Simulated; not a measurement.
## Equation of state of rhodium, fcc

Theory: DFT, PBE, plane waves (420 eV) with PAW, scalar-relativistic.

The cell is scaled uniformly from the relaxed one, with fractional coordinates and shape fixed. Energies are extrapolated to zero smearing, pressures are those at the given smearing. Magnetic state: non-magnetic.

| V (Å³/atom) | E − E₀ (meV/atom) | P (GPa) |
| --- | --- | --- |
| 12.364 | 209.0 | 45.51 |
| 12.926 | 84.4 | 26.49 |
| 13.488 | 19.0 | 11.60 |
| 14.050 | 0.0 | -0.04 |
| 14.612 | 17.1 | -9.13 |
| 15.174 | 62.4 | -16.19 |
| 15.736 | 129.7 | -21.64 |

Task: Fit a third-order Birch-Murnaghan equation.

Result: V₀ = 14.04 Å³/atom, B₀ = 257 GPa, B₀′ = 5.2.

Time and hardware: 7 timed runs behind this (PBE equation of state) took 2.5 to 3.1 s of wall time each (median 2.8 s), on 4 threads (processor not recorded). The program was a development build.
